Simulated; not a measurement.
Input and command of a calculation (plane waves; scalar-relativistic PAW potentials unless the input names others):

```yaml
crystal:
  lattice:
    - [5.5293280024, 0.0, 0.0]
    - [-2.7646640012, 4.7885385159, 0.0]
    - [0.0, 0.0, 3.4220885234]
  atoms:
    - { symbol: Sb, position: [0.0, 0.0, 0.0] }
    - { symbol: Bi, position: [0.3333333333, 0.6666666667, 0.2882497921] }
    - { symbol: Bi, position: [0.6666666667, 0.3333333333, 0.7117502079] }
basis:
  ecutwfc: 420
kpoints:
  mp_grid: { grid: [12, 12, 14] }
hamiltonian:
  xc: pbe
scf:
  occupations: { method: gaussian, width: 0.1 }
  max_iter: 50
output:
  forces: true
  eigenvalues: true
  stress: true
magnetization:
  spin_polarized: "yes please"
```

```bash
dft run input.yaml --threads 1 --pin off --max-ram 2560MiB --backend cpu --events-out ev --progress --plain --runs-dir out
```

Problem. What is wrong with this input?

Solution. The program refuses it, because of a value of the wrong type (magnetization.spin_polarized: not typed → "yes please"). Without that key it is accepted.

Abridged log:
```
Error: YAML parse error: error: line 24 column 19: invalid boolean (strict mode expects true/false)
  --> <input>:24:19
   |
22 |   stress: true
23 | magnetization:
24 |   spin_polarized: "yes please"
   |                   ^ invalid boolean (strict mode expects true/false)
```